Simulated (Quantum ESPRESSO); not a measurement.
# Mo2C in Quantum ESPRESSO: work function with PBE

Aim: the work function of Mo2C with PBE.

Everything below comes from runs of Quantum ESPRESSO 7.5. Logs are shortened: lines on timing, memory, paths and dates and some standing lists are left out, and cuts for length are marked.

## 1. The sheet as given

The cell holds a sheet with vacuum, 3 atoms: a = 2.995 Å, b = 2.995 Å, c = 28.283 Å, α = 90.00°, β = 90.00°, γ = 120.00°.

The cell was built by a generator and needn't be a form met in nature.

## 2. Work function, PBE

Input file pw.in:

```
&CONTROL
  calculation = 'scf'
  prefix = 'pwscf'
  outdir = './tmp'
  pseudo_dir = './pseudo'
  tprnfor = .true.
  disk_io = 'low'
/
&SYSTEM
  ibrav = 0
  nat = 3
  ntyp = 2
  ecutwfc = 82
  nbnd = 24
  occupations = 'smearing'
  smearing = 'fd'
  degauss = 0.00367493
/
&ELECTRONS
  conv_thr = 3d-09
  electron_maxstep = 150
  mixing_beta = 0.3
  mixing_mode = 'local-TF'
/
ATOMIC_SPECIES
Mo    95.9500 Mo.upf
C     12.0110 C.upf
CELL_PARAMETERS angstrom
   2.9950800000    0.0000000000    0.0000000000
  -1.4975400000    2.5938100000    0.0000000000
   0.0000000000    0.0000000000   28.2830500000
ATOMIC_POSITIONS crystal
Mo     0.3333300000    0.6666700000    0.2593700000
Mo     0.6666700000    0.3333300000    0.3417000000
C      0.0000000000    0.0000000000    0.3005300000
K_POINTS automatic
10 10 1 0 0 0
```

Input file pp_density.in:

```
&INPUTPP
  prefix = 'pwscf'
  outdir = './tmp'
  filplot = 'density.dat'
  plot_num = 0
/
&PLOT
  nfile = 1
  filepp(1) = 'density.dat'
  iflag = 3
  output_format = 6
  fileout = 'density.cube'
/
```

Input file pp_potential.in:

```
&INPUTPP
  prefix = 'pwscf'
  outdir = './tmp'
  filplot = 'potential.dat'
  plot_num = 11
/
&PLOT
  nfile = 1
  filepp(1) = 'potential.dat'
  iflag = 3
  output_format = 6
  fileout = 'potential.cube'
/
```

Input file pp_elf.in:

```
&INPUTPP
  prefix = 'pwscf'
  outdir = './tmp'
  filplot = 'elf.dat'
  plot_num = 8
/
&PLOT
  nfile = 1
  filepp(1) = 'elf.dat'
  iflag = 3
  output_format = 6
  fileout = 'elf.cube'
/
```

Potentials or basis: PseudoDojo 0.4.1 SR PBE standard.

Started as:

```bash
$ OMP_NUM_THREADS=1 pw.x -in pw.in > pw.out
$ OMP_NUM_THREADS=1 pp.x -in pp_density.in > pp_density.out
$ OMP_NUM_THREADS=1 pp.x -in pp_potential.in > pp_potential.out
$ OMP_NUM_THREADS=1 pp.x -in pp_elf.in > pp_elf.out
```

pw.out:

```text
This program is part of the open-source Quantum ESPRESSO suite
     for quantum simulation of materials; please cite
[... 6 lines left out ...]
     --------------------
     sticks:   dense  smooth     PW     G-vecs:    dense   smooth      PW
     Sum         733     733    211               148869   148869   23777

     Using Slab Decomposition

     bravais-lattice index     =            0
     lattice parameter (alat)  =       5.6599  a.u.
     unit-cell volume          =    1482.7551 (a.u.)^3
     number of atoms/cell      =            3
     number of atomic types    =            2
     number of electrons       =        32.00
     number of Kohn-Sham states=           24
     kinetic-energy cutoff     =      82.0000  Ry
     charge density cutoff     =     328.0000  Ry
     scf convergence threshold =      3.0E-09
     mixing beta               =       0.3000
     number of iterations used =            8  local-TF  mixing
     Exchange-correlation= PBE
                           (   1   4   3   4   0   0   0)

     celldm(1)=   5.659881  celldm(2)=   0.000000  celldm(3)=   0.000000
     celldm(4)=   0.000000  celldm(5)=   0.000000  celldm(6)=   0.000000

     crystal axes: (cart. coord. in units of alat)
               a(1) = (   1.000000   0.000000   0.000000 )
               a(2) = (  -0.500000   0.866024   0.000000 )
               a(3) = (   0.000000   0.000000   9.443170 )

     reciprocal axes: (cart. coord. in units 2 pi/alat)
               b(1) = (  1.000000  0.577351 -0.000000 )
               b(2) = (  0.000000  1.154703  0.000000 )
               b(3) = (  0.000000 -0.000000  0.105897 )

     PseudoPot. # 1 for Mo read from file:
     Mo.upf
     Pseudo is Norm-conserving + core correction, Zval = 14.0
     Generated using ONCVPSP code by D. R. Hamann
     Using radial grid of 1640 points,  6 beta functions with:
                l(1) =   0
                l(2) =   0
                l(3) =   1
                l(4) =   1
                l(5) =   2
                l(6) =   2

     PseudoPot. # 2 for C  read from file:
     C.upf
     Pseudo is Norm-conserving + core correction, Zval =  4.0
     Generated using ONCVPSP code by D. R. Hamann
     Using radial grid of 1248 points,  4 beta functions with:
                l(1) =   0
                l(2) =   0
                l(3) =   1
                l(4) =   1

     atomic species   valence    mass     pseudopotential
     Mo               14.00    95.95000     Mo( 1.00)
     C                 4.00    12.01100     C ( 1.00)

     No symmetry found

   Cartesian axes

     site n.     atom                  positions (alat units)
         1        Mo     tau(   1) = (  -0.0000050   0.5773520   2.4492750  )
         2        Mo     tau(   2) = (   0.5000050   0.2886717   3.2267312  )
         3        C      tau(   3) = (   0.0000000   0.0000000   2.8379559  )

     number of k points=    52  Fermi-Dirac smearing, width (Ry)=  0.0037
                       cart. coord. in units 2pi/alat
        k(    1) = (   0.0000000   0.0000000   0.0000000), wk =   0.0200000
        k(    2) = (   0.0000000   0.1154703   0.0000000), wk =   0.0400000
        k(    3) = (   0.0000000   0.2309406   0.0000000), wk =   0.0400000
        k(    4) = (   0.0000000   0.3464109   0.0000000), wk =   0.0400000
        k(    5) = (   0.0000000   0.4618812   0.0000000), wk =   0.0400000
        k(    6) = (   0.0000000  -0.5773515   0.0000000), wk =   0.0200000
[... 44 lines left out ...]
        k(   51) = (   0.5000000  -0.1732054   0.0000000), wk =   0.0400000
        k(   52) = (   0.5000000  -0.0577351   0.0000000), wk =   0.0400000

     Dense  grid:   148869 G-vectors     FFT dimensions: (  36,  36, 320)

     Initial potential from superposition of free atoms

     starting charge      31.9971, renormalised to      32.0000

     negative rho (up, down):  4.238E-05 0.000E+00
     Starting wfcs are   24 randomized atomic wfcs

     Self-consistent Calculation

     iteration #  1     ecut=    82.00 Ry     beta= 0.30
     Davidson diagonalization with overlap
     ethr =  1.00E-02,  avg # of iterations =  3.9

     total energy              =    -293.07847911 Ry
     estimated scf accuracy    <       1.57173236 Ry

     iteration #  2     ecut=    82.00 Ry     beta= 0.30
     Davidson diagonalization with overlap
     ethr =  4.91E-03,  avg # of iterations =  1.0
[... 18 lines left out ...]
     iteration #  5     ecut=    82.00 Ry     beta= 0.30
     Davidson diagonalization with overlap
     ethr =  7.31E-05,  avg # of iterations =  2.9

     total energy              =    -292.97900059 Ry
     estimated scf accuracy    <       0.00347330 Ry

     iteration #  6     ecut=    82.00 Ry     beta= 0.30
     Davidson diagonalization with overlap
     c_bands:  1 eigenvalues not converged
     ethr =  1.09E-05,  avg # of iterations =  5.8

     total energy              =    -292.97796173 Ry
     estimated scf accuracy    <       0.00320463 Ry

     iteration #  7     ecut=    82.00 Ry     beta= 0.30
     Davidson diagonalization with overlap
     ethr =  1.00E-05,  avg # of iterations =  4.3

     total energy              =    -292.97816993 Ry
     estimated scf accuracy    <       0.00104099 Ry
[... 14 lines left out ...]
     negative rho (up, down):  5.373E-03 0.000E+00

     total energy              =    -292.97808741 Ry
     estimated scf accuracy    <       0.00057208 Ry

     iteration # 10     ecut=    82.00 Ry     beta= 0.30
     Davidson diagonalization with overlap
     c_bands:  1 eigenvalues not converged
     ethr =  1.79E-06,  avg # of iterations =  7.6

     negative rho (up, down):  5.861E-03 0.000E+00

     total energy              =    -292.97798274 Ry
     estimated scf accuracy    <       0.00065220 Ry

     iteration # 11     ecut=    82.00 Ry     beta= 0.30
     Davidson diagonalization with overlap
     ethr =  1.79E-06,  avg # of iterations =  3.5
[... 84 lines left out ...]
     total energy              =    -292.97795693 Ry
     estimated scf accuracy    <          3.4E-09 Ry

     iteration # 21     ecut=    82.00 Ry     beta= 0.30
     Davidson diagonalization with overlap
     ethr =  1.08E-11,  avg # of iterations =  2.6

     End of self-consistent calculation

          k = 0.0000 0.0000 0.0000 ( 18641 PWs)   bands (ev):

   -61.9791 -61.8842 -36.4782 -35.8624 -35.7188 -35.7188 -35.6481 -35.6481
   -13.3199  -7.7467  -5.5443  -5.5442  -2.5568  -1.9315  -1.9315  -1.2478
    -1.2101  -0.3970  -0.3969   0.7046   0.7047   2.6028   3.9137   4.0691

          k = 0.0000 0.1155 0.0000 ( 18520 PWs)   bands (ev):

   -61.9695 -61.8787 -36.4620 -35.8822 -35.7688 -35.7409 -35.7025 -35.6552
   -13.2076  -7.4817  -5.8349  -5.4856  -2.5607  -2.3195  -1.7231  -1.4929
    -1.0597  -0.4721  -0.3349   0.8801   0.9348   3.1439   4.1590   4.3373
[... 151 lines left out ...]
          k = 0.4000 0.0000 0.0000 ( 18606 PWs)   bands (ev):

   -61.8940 -61.8426 -36.3823 -36.2016 -36.0775 -35.8826 -35.8598 -35.7888
   -12.5814  -6.8185  -5.9698  -5.8192  -3.4122  -2.6691  -1.7785  -0.9517
    -0.1590   1.0313   1.1518   1.1670   3.7909   4.6056   5.0595   5.7085

          k =-0.5000-0.2887 0.0000 ( 18614 PWs)   bands (ev):

   -61.8679 -61.8363 -36.4641 -36.3882 -36.0393 -35.9197 -35.8962 -35.7489
   -12.5276  -7.4906  -5.8161  -5.4949  -4.6932  -0.8425  -0.8035   0.7149
     0.7288   0.8104   1.3147   1.8579   2.0698   4.9779   5.9131   5.9560

          k =-0.5000-0.1732 0.0000 ( 18626 PWs)   bands (ev):

   -61.8679 -61.8362 -36.4352 -36.3603 -36.0393 -35.9756 -35.8700 -35.7810
   -12.5038  -7.3238  -5.7907  -5.7040  -4.2873  -1.2371  -1.1276  -0.2027
     0.5507   0.9576   1.4806   1.9962   2.9804   4.8381   5.8006   6.1338

          k =-0.5000-0.0577 0.0000 ( 18604 PWs)   bands (ev):

   -61.8680 -61.8362 -36.3851 -36.2877 -36.1115 -35.9704 -35.8837 -35.8310
   -12.4651  -6.9565  -6.1657  -5.5697  -3.4337  -2.2638  -1.7361  -0.7369
     0.2740   1.0871   1.7827   1.9965   4.0116   4.5718   5.7479   6.2798

          k =-0.1000 0.0577 0.0000 ( 18520 PWs)   bands (ev):

   -61.9695 -61.8787 -36.4620 -35.8822 -35.7688 -35.7409 -35.7025 -35.6552
   -13.2076  -7.4817  -5.8350  -5.4855  -2.5607  -2.3196  -1.7231  -1.4929
    -1.0597  -0.4722  -0.3349   0.8802   0.9347   3.1439   4.1590   4.3373
[... 67 lines left out ...]
          k =-0.3000 0.5196 0.0000 ( 18570 PWs)   bands (ev):

   -61.8496 -61.8375 -36.3334 -36.2673 -36.2135 -36.0259 -35.9055 -35.8736
   -12.3934  -6.7737  -6.4947  -5.3798  -2.5742  -2.5362  -1.9579  -0.9188
     0.4524   0.7780   2.1167   2.1746   4.2539   5.2031   6.6472   6.9447

          k =-0.3000-0.0577 0.0000 ( 18576 PWs)   bands (ev):

   -61.9224 -61.8541 -36.3980 -36.1043 -35.9664 -35.8445 -35.8110 -35.7231
   -12.7662  -6.7481  -6.2578  -5.5848  -3.4948  -2.3859  -1.8766  -1.1350
    -0.5523   0.1311   0.6094   0.9819   2.4893   4.4437   5.1068   5.5434

          k =-0.4000 0.2309 0.0000 ( 18596 PWs)   bands (ev):

   -61.8808 -61.8387 -36.4268 -36.3428 -36.0397 -35.9021 -35.8800 -35.7381
   -12.5622  -7.3854  -5.8261  -5.4566  -4.5221  -1.2720  -1.2047   0.1395
     0.3601   0.9552   1.1713   1.6208   1.9756   5.2296   5.3482   6.0577
[... 7 lines left out ...]
          k =-0.4000 0.4619 0.0000 ( 18590 PWs)   bands (ev):

   -61.8557 -61.8361 -36.3872 -36.3249 -36.1061 -36.0235 -35.8708 -35.8620
   -12.4288  -7.0316  -6.2023  -5.5310  -3.5296  -1.6939  -1.6289  -0.7502
     0.5441   0.8365   2.0029   2.1289   4.3640   4.5217   6.2568   6.6230

          k =-0.4000-0.1155 0.0000 ( 18618 PWs)   bands (ev):

   -61.8905 -61.8414 -36.3956 -36.2700 -36.0401 -35.9146 -35.8510 -35.7579
   -12.5811  -7.1201  -5.8408  -5.6585  -4.0260  -1.9157  -1.6506  -0.5414
     0.0198   0.9815   1.0032   1.3777   2.8825   4.9576   5.2916   5.7977

          k = 0.5000-0.2887 0.0000 ( 18614 PWs)   bands (ev):

   -61.8679 -61.8363 -36.4641 -36.3882 -36.0393 -35.9197 -35.8962 -35.7489
   -12.5276  -7.4905  -5.8161  -5.4948  -4.6932  -0.8425  -0.8035   0.7149
     0.7288   0.8104   1.3147   1.8579   2.0698   4.9778   5.9131   5.9560
[... 7 lines left out ...]
          k = 0.5000-0.0577 0.0000 ( 18604 PWs)   bands (ev):

   -61.8680 -61.8362 -36.3851 -36.2877 -36.1115 -35.9704 -35.8837 -35.8310
   -12.4651  -6.9565  -6.1657  -5.5697  -3.4337  -2.2638  -1.7361  -0.7369
     0.2740   1.0871   1.7827   1.9965   4.0116   4.5718   5.7479   6.2798

     the Fermi energy is    -0.5387 ev

!    total energy              =    -292.97795694 Ry
     estimated scf accuracy    <          1.1E-10 Ry
     smearing contrib. (-TS)   =      -0.00236348 Ry
     internal energy E=F+TS    =    -292.97559345 Ry

     The total energy is F=E-TS. E is the sum of the following terms:
     one-electron contribution =   -3065.96032110 Ry
     hartree contribution      =    1528.75592714 Ry
     xc contribution           =     -45.40686779 Ry
     ewald contribution        =    1289.63566829 Ry

     convergence has been achieved in  21 iterations

     Forces acting on atoms (cartesian axes, Ry/au):

     atom    1 type  1   force =     0.00000445   -0.00000257   -0.00449747
     atom    2 type  1   force =    -0.00000444    0.00000254    0.00440178
     atom    3 type  2   force =    -0.00000001    0.00000003    0.00009569

     Total force =     0.006294     Total SCF correction =     0.000033

=------------------------------------------------------------------------------=
   JOB DONE.
=------------------------------------------------------------------------------=
```

Wall time 9.7 min (1 thread of Arm Neoverse V2, shared host); peak memory 0.56 GiB.

What came out:

- Free energy: -3986.1682 eV
- Largest force: 0.116 eV/Å
- Band gap on the k mesh: none (metal or under the smearing width)
- Work function of the upper face: 4.83 eV
- Work function of the lower face: 4.83 eV

Forces on the atoms (eV/Å):
```
Mo   0.000  0.000 -0.116
Mo   0.000  0.000  0.113
C    0.000  0.000  0.002
```
